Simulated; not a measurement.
**A defect in a wire: W wire along [110], 3 atoms a period, Co placed on top of one W**

Wanted: the relaxed defect and the transmission past it, beside the channels of the perfect wire.

Main program and level: unnamed code; DFT PBE, plane waves, PAW; relaxation of a wire's period, in the first sound run; inputs show where later runs differ.

## 1. Starting point

The cell holds 3 atoms: 3 W. Cell: a = 9.970 Å, b = 6.800 Å, c = 4.483 Å, α = 90.0°, β = 90.0°, γ = 90.0°. Vacuum lies along a and b. The structure's axis is c.

## 2. Relaxing the period

Band widths follow the bond lengths, so the wire is relaxed first. The atoms and the third cell vector are free; the box across stays fixed as vacuum. A Fermi-Dirac smearing is set since the result may be a metal. The pressure printed is a third of the stress's trace over the whole box, vacuum included; only the stress along the axis is relaxed.

The input, input.yaml:

```yaml
crystal:
  lattice:
    - [9.97, 0.0, 0.0]
    - [0.0, 6.8, 0.0]
    - [0.0, 0.0, 4.4830569927]
  atoms:
    - { symbol: W, position: [0.5, 0.5, 0.0] }
    - { symbol: W, position: [0.341023069, 0.5, 0.5] }
    - { symbol: W, position: [0.658976931, 0.5, 0.5] }
kpoints:
  mp_grid: { grid: [1, 1, 18] }
scf:
  occupations: { method: fermi_dirac, width: 0.05 }
hamiltonian:
  xc: pbe
relax:
  cell: { fix: [a, b, alpha, beta, gamma] }
  max_steps: 60
```

Command:

```sh
> dft run input.yaml --threads 4 --pin off --max-ram 16384MiB --backend cpu --events-out ev --progress --plain --runs-dir out
```

Numbers of over 12 decimals in the logs are rounded to 6 here.

Output:

```text
Engine: dft, aarch64-unknown-linux-gnu
Pseudopotentials: kind: paw
Pseudopotential: W, paw, valence charge 14, recommended cutoff 420 eV (normal), W.paw
Functional definition: PBE
  parameter kappa = 0.804
  parameter beta = 0.066725
  exchange = pbe_x(kappa = kappa, mu = beta*pi^2/3)
  correlation = pbe_c(beta = beta)
Crystal: 3 atoms, lattice volume = 303.933 Å³
Basis set: ecut = 420 eV, 5929 PW (Γ), exchange–correlation on 144×96×60 points (8 copies of the dense FFT grid, shifted against one another)
Bands: 26, of which v1, the nominal top of the filled ones, is band 21 counted from 1 (20 counted from 0)
Symmetry: 8 space group operations
Space group: Pmmm (ITA 47), of the structure as read, at distance tolerance 6.7e-5 Å
k-points: 10 of 18
Non-local potential: W, projectors of the file, l = 0: 3, l = 1: 2, l = 2: 2, l = 3: 1
PAW form: soft (Blöchl's): semilocal exchange-correlation on the pseudo side does not see the compensation charge
PAW one-centre angular grid: W, 590 points (default); XC on 64 Gauss nodes
Initial density: superposition of atomic densities (neutral atoms: chi_scale 0, normalization atom), corrected by the library's trained network
Initial wavefunctions: pseudopotential atomic-orbital guess
Functional: x = pbe(κ = 0.804, μ = 0.219515), c = pbe(β = 0.066725)
SCF iter   1: F=—  HF=-31139.080782 eV  |F-HF|=—  |Δ(HF+E_count)|=         —  Δρ=9.16e-3  dr2=3.45e-1  ethr=1.77e-3  ⟨swp⟩=5.7  Hψ=1026  notcnv=0
preconditioner: auto → LDOS  [metal: Δε(μ)=0.074 eV  Ē_g=2.036 eV  σ=0.050 eV  W_gap=0.35  n_scr=44 (ndim 8)  ℏωp=9.0 eV  f_vac=0.545  D(μ)=5.30/eV (n_scr^D=24)  β→1.0]
SCF iter   2: F=—  HF=-31139.179008 eV  |F-HF|=—  |Δ(HF+E_count)|=   9.82e-2  Δρ=1.65e-2  dr2=1.85e0  ethr=8.20e-4  ⟨swp⟩=4.0  Hψ=619  notcnv=0  recentre
SCF iter   3: F=—  HF=-31139.047565 eV  |F-HF|=—  |Δ(HF+E_count)|=   1.31e-1  Δρ=3.26e-3  dr2=6.40e-2  ethr=8.20e-4  ⟨swp⟩=2.3  Hψ=403  notcnv=0
SCF iter   4: F=—  HF=-31139.043301 eV  |F-HF|=—  |Δ(HF+E_count)|=   4.26e-3  Δρ=8.37e-4  dr2=4.55e-3  ethr=1.52e-4  ⟨swp⟩=1.7  Hψ=343  notcnv=0
SCF iter   5: F=—  HF=-31139.043085 eV  |F-HF|=—  |Δ(HF+E_count)|=   2.16e-4  Δρ=2.40e-4  dr2=2.37e-4  ethr=1.08e-5  ⟨swp⟩=2.0  Hψ=320  notcnv=0
SCF iter   6: F=—  HF=-31139.043120 eV  |F-HF|=—  |Δ(HF+E_count)|=   3.54e-5  Δρ=4.81e-5  dr2=1.37e-5  ethr=5.65e-7  ⟨swp⟩=2.0  Hψ=329  notcnv=0
SCF iter   7: F=—  HF=-31139.043104 eV  |F-HF|=—  |Δ(HF+E_count)|=   1.63e-5  Δρ=2.33e-5  dr2=1.38e-6  ethr=3.26e-8  ⟨swp⟩=2.0  Hψ=350  notcnv=0
SCF iter   8: F=—  HF=-31139.043106 eV  |F-HF|=—  |Δ(HF+E_count)|=   1.61e-6  Δρ=6.48e-6  dr2=3.78e-7  ethr=3.29e-9  ⟨swp⟩=2.1  Hψ=377  notcnv=0
SCF iter   9: F=-31139.043106 eV  HF=-31139.043106 eV  |F-HF|=1.96e-8  |Δ(HF+E_count)|=   9.37e-8  Δρ=1.64e-6  dr2=1.23e-8  ethr=2.38e-10  ⟨swp⟩=3.1  Hψ=1045  notcnv=0
SCF 1 converged in 9 iterations: F = -31139.043106 eV  dr2 = 1.23e-8
  greatest PAW one-centre occupation: 1.000 electrons in one spin orbital (limit 2), on the W atom at site 2 (counted from 0), in its partial waves of l = 0
relax step   1: F+E_penalty+E_count = -31139.04310565 eV  Δ(F+E_penalty+E_count) = +0.000e0 eV  max|allowed force component| = 5.159e0 eV/Å  Δτ_max = 0.0000 Å  P = -6.670 GPa  Ω = 303.933 Å³  fix = [a, b, alpha, beta, gamma]  reactions: a -8.543, b -0.534 GPa  (9 SCF iters, dr2 threshold 1.00e-7 eV, accepted)
Crystal: 3 atoms, lattice volume = 298.670 Å³
Basis set: ecut = 420 eV, 5833 PW (Γ), exchange–correlation on 144×96×60 points (8 copies of the dense FFT grid, shifted against one another)
Initial density: handed on by an earlier stage of this run
Initial wavefunctions: those handed on with the density
SCF iter   1: F=—  HF=-31141.497327 eV  |F-HF|=—  |Δ(HF+E_count)|=         —  Δρ=1.99e-2  dr2=3.29e0  ethr=3.10e-3  ⟨swp⟩=8.8  Hψ=1309  notcnv=0
preconditioner: auto → LDOS  [metal: Δε(μ)=0.048 eV  Ē_g=2.737 eV  σ=0.050 eV  W_gap=0.23  n_scr=44 (ndim 8)  ℏωp=9.1 eV  f_vac=0.572  D(μ)=4.78/eV (n_scr^D=24)  β→1.0]
SCF iter   2: F=—  HF=-31141.956954 eV  |F-HF|=—  |Δ(HF+E_count)|=   4.60e-1  Δρ=2.92e-2  dr2=8.54e0  ethr=3.10e-3  ⟨swp⟩=3.1  Hψ=517  notcnv=0  recentre
SCF iter   3: F=—  HF=-31141.263201 eV  |F-HF|=—  |Δ(HF+E_count)|=   6.94e-1  Δρ=4.87e-3  dr2=1.26e-1  ethr=3.10e-3  ⟨swp⟩=2.5  Hψ=447  notcnv=0
SCF iter   4: F=—  HF=-31141.253097 eV  |F-HF|=—  |Δ(HF+E_count)|=   1.01e-2  Δρ=8.60e-4  dr2=5.39e-3  ethr=2.99e-4  ⟨swp⟩=2.1  Hψ=383  notcnv=0
SCF iter   5: F=—  HF=-31141.253263 eV  |F-HF|=—  |Δ(HF+E_count)|=   1.66e-4  Δρ=3.06e-4  dr2=6.45e-4  ethr=1.28e-5  ⟨swp⟩=2.0  Hψ=302  notcnv=0
SCF iter   6: F=—  HF=-31141.253359 eV  |F-HF|=—  |Δ(HF+E_count)|=   9.57e-5  Δρ=9.57e-5  dr2=6.54e-5  ethr=1.53e-6  ⟨swp⟩=2.2  Hψ=333  notcnv=0
SCF iter   7: F=—  HF=-31141.253333 eV  |F-HF|=—  |Δ(HF+E_count)|=   2.53e-5  Δρ=6.56e-5  dr2=2.59e-5  ethr=1.56e-7  ⟨swp⟩=2.1  Hψ=434  notcnv=0
SCF iter   8: F=—  HF=-31141.253327 eV  |F-HF|=—  |Δ(HF+E_count)|=   6.22e-6  Δρ=2.52e-5  dr2=4.29e-6  ethr=6.16e-8  ⟨swp⟩=2.3  Hψ=406  notcnv=0
SCF iter   9: F=-31141.253327 eV  HF=-31141.253327 eV  |F-HF|=6.72e-8  |Δ(HF+E_count)|=   8.10e-8  Δρ=4.23e-6  dr2=1.23e-7  ethr=7.14e-10  ⟨swp⟩=3.8  Hψ=1045  notcnv=0
SCF 2 converged in 9 iterations: F = -31141.253327 eV  dr2 = 1.23e-7
relax step   2: F+E_penalty+E_count = -31141.25332717 eV  Δ(F+E_penalty+E_count) = -2.210e0 eV  max|allowed force component| = 4.256e0 eV/Å  Δτ_max = 0.1956 Å  P = -4.851 GPa  Ω = 298.670 Å³  energy of the carried Pulay correction = +2.490e-4 eV  fix = [a, b, alpha, beta, gamma]  reactions: a -6.221, b -0.575 GPa  (9 SCF iters, dr2 threshold 3.00e-7 eV, accepted)
Crystal: 3 atoms, lattice volume = 295.034 Å³
Basis set: ecut = 420 eV, 5773 PW (Γ), exchange–correlation on 144×96×60 points (8 copies of the dense FFT grid, shifted against one another)
SCF iter   1: F=—  HF=-31142.566703 eV  |F-HF|=—  |Δ(HF+E_count)|=         —  Δρ=1.60e-2  dr2=1.48e0  ethr=3.10e-3  ⟨swp⟩=8.6  Hψ=1222  notcnv=0
preconditioner: auto → LDOS  [metal: Δε(μ)=0.081 eV  Ē_g=3.343 eV  σ=0.050 eV  W_gap=0.34  n_scr=44 (ndim 8)  ℏωp=9.2 eV  f_vac=0.593  D(μ)=4.80/eV (n_scr^D=24)  β→1.0]
SCF iter   2: F=—  HF=-31142.414259 eV  |F-HF|=—  |Δ(HF+E_count)|=   1.52e-1  Δρ=6.79e-3  dr2=2.55e-1  ethr=3.10e-3  ⟨swp⟩=2.9  Hψ=497  notcnv=0
SCF iter   3: F=—  HF=-31142.388854 eV  |F-HF|=—  |Δ(HF+E_count)|=   2.54e-2  Δρ=2.39e-3  dr2=3.34e-2  ethr=6.06e-4  ⟨swp⟩=3.0  Hψ=500  notcnv=0
SCF iter   4: F=—  HF=-31142.383509 eV  |F-HF|=—  |Δ(HF+E_count)|=   5.35e-3  Δρ=1.35e-3  dr2=1.19e-2  ethr=7.96e-5  ⟨swp⟩=2.2  Hψ=477  notcnv=0
SCF iter   5: F=—  HF=-31142.383012 eV  |F-HF|=—  |Δ(HF+E_count)|=   4.97e-4  Δρ=2.61e-4  dr2=4.42e-4  ethr=2.84e-5  ⟨swp⟩=1.7  Hψ=316  notcnv=0
SCF iter   6: F=—  HF=-31142.383127 eV  |F-HF|=—  |Δ(HF+E_count)|=   1.15e-4  Δρ=8.78e-5  dr2=4.68e-5  ethr=1.05e-6  ⟨swp⟩=2.0  Hψ=335  notcnv=0
SCF iter   7: F=—  HF=-31142.383129 eV  |F-HF|=—  |Δ(HF+E_count)|=   1.33e-6  Δρ=2.46e-5  dr2=4.31e-6  ethr=1.11e-7  ⟨swp⟩=2.0  Hψ=356  notcnv=0
SCF iter   8: F=-31142.383129 eV  HF=-31142.383129 eV  |F-HF|=7.18e-8  |Δ(HF+E_count)|=   4.93e-7  Δρ=6.87e-6  dr2=1.62e-7  ethr=7.14e-10  ⟨swp⟩=4.0  Hψ=1120  notcnv=0
SCF 3 converged in 8 iterations: F = -31142.383129 eV  dr2 = 1.62e-7
relax step   3: F+E_penalty+E_count = -31142.38312913 eV  Δ(F+E_penalty+E_count) = -1.130e0 eV  max|allowed force component| = 1.129e-2 eV/Å  Δτ_max = 0.1950 Å  P = -0.702 GPa  Ω = 295.034 Å³  energy of the carried Pulay correction = +4.253e-4 eV  fix = [a, b, alpha, beta, gamma]  reactions: a +0.094, b -0.621 GPa  (8 SCF iters, dr2 threshold 3.00e-7 eV, accepted)
[...]
relax step   4: F+E_penalty+E_count = -31142.42707771 eV  Δ(F+E_penalty+E_count) = -4.395e-2 eV  max|allowed force component| = 7.943e-2 eV/Å  Δτ_max = 0.0234 Å  P = -0.458 GPa  Ω = 288.836 Å³  energy of the carried Pulay correction = +7.344e-4 eV  fix = [a, b, alpha, beta, gamma]  reactions: a +0.021, b -0.633 GPa  (7 SCF iters, dr2 threshold 3.00e-7 eV, accepted)
[...]
relax step   5: F+E_penalty+E_count = -31142.43729148 eV  Δ(F+E_penalty+E_count) = -1.021e-2 eV  max|allowed force component| = 1.131e-1 eV/Å  Δτ_max = 0.0170 Å  P = -0.291 GPa  Ω = 284.472 Å³  energy of the carried Pulay correction = +9.587e-4 eV  fix = [a, b, alpha, beta, gamma]  reactions: a -0.024, b -0.637 GPa  (7 SCF iters, dr2 threshold 3.00e-7 eV, accepted)
[...]
relax step   6: F+E_penalty+E_count = -31142.43765713 eV  Δ(F+E_penalty+E_count) = -3.656e-4 eV  max|allowed force component| = 7.706e-2 eV/Å  Δτ_max = 0.0034 Å  P = -0.097 GPa  Ω = 283.839 Å³  energy of the carried Pulay correction = +9.917e-4 eV  fix = [a, b, alpha, beta, gamma]  reactions: a +0.241, b -0.639 GPa  (6 SCF iters, dr2 threshold 3.00e-7 eV, accepted)
[...]
relax step   7: F+E_penalty+E_count = -31142.43783499 eV  Δ(F+E_penalty+E_count) = -1.779e-4 eV  max|allowed force component| = 1.265e-3 eV/Å  Δτ_max = 0.0020 Å  P = -0.168 GPa  Ω = 283.931 Å³  energy of the carried Pulay correction = +9.869e-4 eV  fix = [a, b, alpha, beta, gamma]  reactions: a +0.132, b -0.638 GPa  (5 SCF iters, dr2 threshold 3.00e-7 eV, accepted)
Initial wavefunctions: pseudopotential atomic-orbital guess (no wavefunctions were taken with the density)
iter 1 solved again at ethr=3.85e-7 eV; its pass at ethr=3.10e-3 eV (dr2=1.62e-4 eV) is discarded
SCF iter   1: F=—  HF=-31142.436574 eV  |F-HF|=—  |Δ(HF+E_count)|=         —  Δρ=8.50e-5  dr2=2.98e-6  ethr=3.85e-7  ⟨swp⟩=3.8  Hψ=1869  notcnv=0
preconditioner: auto → LDOS  [metal: Δε(μ)=0.030 eV  Ē_g=3.302 eV  σ=0.050 eV  W_gap=0.15  n_scr=44 (ndim 8)  ℏωp=9.3 eV  f_vac=0.584  D(μ)=5.54/eV (n_scr^D=34)  β→1.0]
SCF iter   2: F=—  HF=-31142.436667 eV  |F-HF|=—  |Δ(HF+E_count)|=   9.26e-5  Δρ=1.01e-5  dr2=1.97e-7  ethr=7.09e-9  ⟨swp⟩=2.2  Hψ=477  notcnv=0
SCF iter   3: F=—  HF=-31142.436666 eV  |F-HF|=—  |Δ(HF+E_count)|=   2.11e-8  Δρ=7.12e-6  dr2=3.31e-7  ethr=4.70e-10  ⟨swp⟩=2.0  Hψ=477  notcnv=0
SCF iter   4: F=—  HF=-31142.436666 eV  |F-HF|=—  |Δ(HF+E_count)|=   3.37e-8  Δρ=1.36e-6  dr2=5.12e-9  ethr=4.70e-10  ⟨swp⟩=2.0  Hψ=339  notcnv=0
SCF iter   5: F=—  HF=-31142.436666 eV  |F-HF|=—  |Δ(HF+E_count)|=  2.51e-10  Δρ=8.72e-7  dr2=5.35e-9  ethr=1.22e-11  ⟨swp⟩=2.0  Hψ=446  notcnv=0
SCF iter   6: F=—  HF=-31142.436666 eV  |F-HF|=—  |Δ(HF+E_count)|=  2.40e-10  Δρ=1.90e-7  dr2=1.69e-10  ethr=1.22e-11  ⟨swp⟩=2.0  Hψ=316  notcnv=0
SCF iter   7: F=-31142.436666 eV  HF=-31142.436666 eV  |F-HF|=1.09e-11  |Δ(HF+E_count)|=  3.64e-12  Δρ=6.98e-8  dr2=2.87e-11  ethr=1.00e-12  ⟨swp⟩=6.9  Hψ=1256  notcnv=0
SCF 8 converged in 7 iterations: F = -31142.436666 eV  dr2 = 2.87e-11
relax step   8: F+E_penalty+E_count = -31142.43666646 eV  Δ(F+E_penalty+E_count) = +1.169e-3 eV  max|allowed force component| = 9.270e-4 eV/Å  Δτ_max = 0.0000 Å  P = -0.167 GPa  Ω = 283.931 Å³  fix = [a, b, alpha, beta, gamma]  reactions: a +0.135, b -0.638 GPa  stress off target by 4.78e-5 GPa on what of the cell is left free  SCF on the basis re-selected at this cell (its energy is not comparable with the rows above)  (7 SCF iters)
basis re-selected at this cell: Δ(F+E_penalty+E_count) = +1.169e-3 eV, ΔP = +0.001 GPa vs the last step (what re-selecting the basis moved, of the pressure what is left beyond the Pulay correction that the steps carried, after the strain that the cell walked since its last selection, with what the two solves' SCF thresholds leave and, on support functions, any second-order correction that the steps lacked; it is no m [...]
SCF converged after 7 iterations
Free energy (F): -31142.436666 eV
Harris-Foulkes:  -31142.436666 eV  (|F-HF|=1.09e-11)
Internal energy: -31142.392816 eV  (E = F + TS)
E sigma→0 (E₀):  -31142.414741 eV
Entropy (-TS):   -0.043850 eV (-14.617 meV/atom)
Fermi energy:    0.664191 eV
--- Per-component energies (eV) ---
  E_band       = -1150.969008
  E_kinetic    = 1337.210647
  E_local      = -10107.971911  (includes V_loc(G=0)·N_el)
  E_nonlocal   = 16.587721
  E_hartree    = 4339.788757
  E_xc         = -788.007377
  E_vxc        = -699.337226  (∫ρ·V_xc dr)
  E_paw        = -25690.089245  (= ΣΔE_a)
  E_vpaw       = -377.035727  (= ΣTr[D̂ρ^β])
  E_aug_tail   = -0.000186  (compensation charges beyond the density's cutoff)
  E_ewald      = -249.911222
  E_smearing   = -0.043850  (= −TS)
  E_closure    = -0.000000  (closes the sum)
  Σ components = -31142.436666   (vs F -31142.436666, Δ=0.00e0)
--- Forces (eV/Å), atoms counted from 1 ---
  atom   1  W     -0.00000000    -0.00000000     0.00000000
  atom   2  W      0.00092697     0.00000000     0.00000000
  atom   3  W     -0.00092697    -0.00000000    -0.00000000
  max |Σ_I F_I| component: 6.31e-29 eV/Å
--- Stress (GPa, compression-positive) ---
        0.135163      -0.000000       0.000000
       -0.000000      -0.637616       0.000000
        0.000000       0.000000       0.000048
  P = ⅓ Tr σ = -0.1675 GPa (-1.675 kbar)
--- Relaxed structure (7 steps of the walk, 7 accepted, 1 SCFs on fresh bases) ---
  F+E_penalty+E_count = -31142.43666646 eV   max|allowed force component| = 9.270e-4 eV/Å   (the final SCF, on the basis selected at the relaxed cell)
  cell:  # Å, volume = 283.9305 Å³
    - [9.97, 0, 0]
    - [0, 6.8, 0]
    - [0, 0, 4.188013]
  atoms:
    - { symbol: W, position: [0.5, 0.500000, 0] }
    - { symbol: W, position: [0.376281, 0.500000, 0.5] }
    - { symbol: W, position: [0.623719, 0.500000, 0.5] }
```

It took 9.1 s on 4 threads of Arm Neoverse V1, shared host; peak memory 0.57 GiB; 34 s of CPU time.

Step by step:

```
step  energy less that of the first step (eV)  largest force component (eV/Å)  pressure (GPa)  volume (Å³)
   1                                   0.0000                          5.1594           -6.67       303.93
   2                                  -2.2102                          4.2557           -4.85       298.67
   3                                  -3.3400                          0.0113           -0.70       295.03
   4                                  -3.3840                          0.0794           -0.46       288.84
   5                                  -3.3942                          0.1131           -0.29       284.47
   6                                  -3.3946                          0.0771           -0.10       283.84
   7                                  -3.3947                          0.0013           -0.17       283.93
  8*                                  -3.3936                          0.0009           -0.17       283.93
```

Relaxation steps marked * repeat the geometry before them on a plane-wave basis chosen anew for their cell, so energy and pressure can jump there.

The run keeps the 8 symmetry operations that it works with, so distortions that break them were not tested.

```
cell as run  before  after  change
      c (Å)   4.483  4.188  -6.6 %
```

The atoms that moved most (Å, along periodic axes as changes of fractional coordinates times the final cell, across vacuum about the mean position):

```
atom      dx     dy     dz  length
  W3  -0.352  0.000  0.000   0.352
  W2   0.352  0.000  0.000   0.352
```

The relaxed structure:

```xyz
3
Lattice="9.9700 0.0000 0.0000 0.0000 6.8000 0.0000 0.0000 0.0000 4.1880" Properties=species:S:1:pos:R:3
W     4.9850    3.4000    0.0000
W     3.7515    3.4000    2.0940
W     6.2185    3.4000    2.0940
```

Numbers from this step:

```
energy at zero smearing    : -31142.4147 eV
cell length along the wire : 4.188 Å
```

The cell's length comes to 4.188 Å with spin left out.

[end of part 1 of 5]

[Logs are printed without paths, hosts, clocks, repeated set-up lines and the standing remarks that a program may print on its own settings, such as how far it seeks lower states.]

[Hosts, paths, dates, database ids (printed as entryN), source tags and the programs' standing remarks are cut or masked in the printed files.]
